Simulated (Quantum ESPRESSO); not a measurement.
TiS:

```
Ti S
1.0
     3.24761    0.00000    0.00000
     0.00000    3.24761    0.00000
     0.00000    0.00000    3.24761
Ti S
1 1
Direct
  0.00000 0.00000 0.00000
  0.50000 0.50000 0.50000
```

The cell comes from a database or a generator and needn't be the stable form of this composition.

| Item | Value |
| --- | --- |
| Program | Quantum ESPRESSO 7.5 |
| Task | Hubbard U by linear response |
| Functional | PBEsol |
| Potentials or basis | GBRV 1.5 PBEsol |
| Cutoff | 612 eV |
| Density cutoff | 4898 eV |
| k mesh | 6 × 6 × 6 |
| Occupations | cold, width 0.2 eV |
| Spin | no spin polarisation |
| Hubbard terms | Ti d U = 8.0 eV |
| Start of the occupations | default |
| Hubbard projectors | atomic |
| Mixing beta | 0.3 |
| Most SCF iterations | 120 |
| SCF threshold | 4e-10 Ry |
| q mesh | 3 × 3 × 3 |

Task: What Hubbard parameters does linear response give?

Result: U = 4.76 eV on Ti 3d. The values belong to these projectors, potentials and this ground state, and don't carry over to other codes.

Hubbard U from linear response:
```csv
site,manifold,U (eV)
1,Ti-3d,4.76
```
On the first site the bare response is -1.166 and the screened one -0.176 eV⁻¹.

Eigenvalues of the final occupation matrices:
| site | spin | trace | eigenvalues |
| --- | --- | --- | --- |
| Ti 1 3d | each | 1.35 | 0.11 0.11 0.11 0.52 0.52 |

Caveat: the k mesh is coarse; U without spin polarisation on a metal has little footing.

Time and hardware: a run of the Quantum ESPRESSO calculation behind this (2 atoms in its input) took 5 min on one thread of Arm Neoverse V2. The host was shared with other jobs, which can slow a run.
